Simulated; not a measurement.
Theory: DFT PBE, scalar-relativistic, plane waves, PAW. Settings: cutoff 420 eV, Γ-centred meshes spaced at most about 0.3 Å⁻¹, and about 0.25 Å⁻¹ or finer for metals (2π included), Gaussian smearing. No spin polarisation.

Temperature and zero-point effects are left out.

Compare these two cells of SnP4, each relaxed at this level.

A.

```
CELL_PARAMETERS angstrom
1.64557 0.95007 12.51142
-1.64557 0.95007 12.51142
0.00000 -1.90014 12.51142
ATOMIC_POSITIONS crystal
Sn 0.00000 0.00000 0.00000
P 0.73776 0.73776 0.73776
P 0.43759 0.43759 0.43759
P 0.26224 0.26224 0.26224
P 0.56241 0.56241 0.56241
```

B.

```
CELL_PARAMETERS angstrom
5.89170 0.00000 0.00000
0.00000 4.87516 0.00000
-0.93162 0.00000 7.97812
ATOMIC_POSITIONS crystal
Sn 0.00000 0.50000 0.50000
Sn 0.00000 0.00000 0.00000
P 0.28328 0.71259 0.25668
P 0.59321 0.88840 0.40109
P 0.71672 0.21259 0.24332
P 0.40679 0.38840 0.09891
P 0.71672 0.28741 0.74332
P 0.40679 0.11160 0.59891
P 0.28328 0.78741 0.75668
P 0.59321 0.61160 0.90109
```

**Question.** Which is lower in energy, and by how much?

**Answer.** B is lower, by 15 meV/atom. A has space group R-3m (No. 166), 23.5 Å³/atom and no gap on its mesh; B has space group P2_1/c (No. 14), 22.9 Å³/atom and no gap. Counting P atoms around Sn (those within 1.25 times the shortest such distance or 1.15 times the sum of covalent radii; the shortest distance is added where it is long for a bond), A has Sn 6 from 3.3 Å and B has Sn 6. A and B both hold P–P nets. Even the lower one lies +0.05 eV/atom against the reference forms of the elements (uncorrected), so neither is stable at this level. Both come from invented guesses. The lowest form computed isn't among them: it has space group P-1 (No. 2), 21.4 Å³/atom and lies 37 meV/atom below the best shown.

For metals, differences of a few meV/atom aren't resolved. No dispersion correction is applied, so the spacing and binding between layers, chains or molecules are poorly described (R-3m), and this can change margins and order among such cells. Cells relaxed within their symmetry can be saddle points. Some structure types and database cells were kept out of the candidates from the start, so a known form may be missing.
